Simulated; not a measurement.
The elements of this relaxed trial crystal are hidden behind letters.

```
lattice vectors (Å)
   3.1540    0.0000    0.0000
  -1.5770    2.7314    0.0000
   0.0000    0.0000    7.8171
fractional positions
X 0.3333 0.6667 0.3435
X 0.6667 0.3333 0.6565
Z 0.0000 0.0000 0.0000
Q 0.3333 0.6667 0.8088
Q 0.6667 0.3333 0.1912
Q 0.0000 0.0000 0.5000
```

These are results of DFT PBE, scalar-relativistic, plane waves, PAW, not measurements. Cutoff 420 eV, Γ-centred 12×12×6 mesh (6-atom cell), Gaussian smearing of 0.01 eV, no spin polarisation.

```
Space group                                : P-3m1 (No. 164)
Conventional cell                          : a = 3.154 Å, c = 7.817 Å
Volume per atom                            : 11.22 Å³
Density                                    : 7.18 g/cm³
Formation energy                           : −1.153 eV/atom
Gap on the 12×12×6 mesh of the 6-atom cell : 0.13 eV
```

Energies are uncorrected and count from the elements' standard states at the same level.

**Question.** X is a d-block element of period 4, Z is a d-block element of period 5 and Q is a p-block element of period 2. Which elements are they?

**Answer.** X = Zn, Z = Cd, Q = O, so the formula is Zn2CdO3. Density times volume gives a mean mass of 7.18 × 11.22/1.6605 = 48.5 u per atom, and this set has 48.5 u. Around Zn lie 6 O at 2.18–2.19 Å; Cd has 6 O at 2.36 Å; O on a site of symmetry 3m is surrounded by 3 Zn at 2.18 Å and 3 Cd at 2.36 Å; 1 more site not described. Other sets within the hints have nearly the same mass, so mass alone doesn't settle it; this one was computed.

Kohn–Sham gaps at this level usually fall short of measured ones. Symmetry constrained the relaxation, so the result can be a saddle point. Another cell of Zn2CdO3 relaxed alike, in P3m1, lies 85 meV/atom lower, so this cell isn't the stable form at this level.

Wall-clock times with 6 atoms in the input, where recorded: PBE single point (2 runs), 4 to 16 s each; PBE cell relaxation (3 runs), 30 s to 2.5 min each. They ran on one thread of AMD EPYC (Zen 3). Launch command: `dft run input.yaml --threads 1 --pin off --max-ram 2560MiB --backend cpu --events-out ev --progress --plain --runs-dir out`. This isn't a like-for-like benchmark. The hosts were shared with other jobs. The program was a development build.
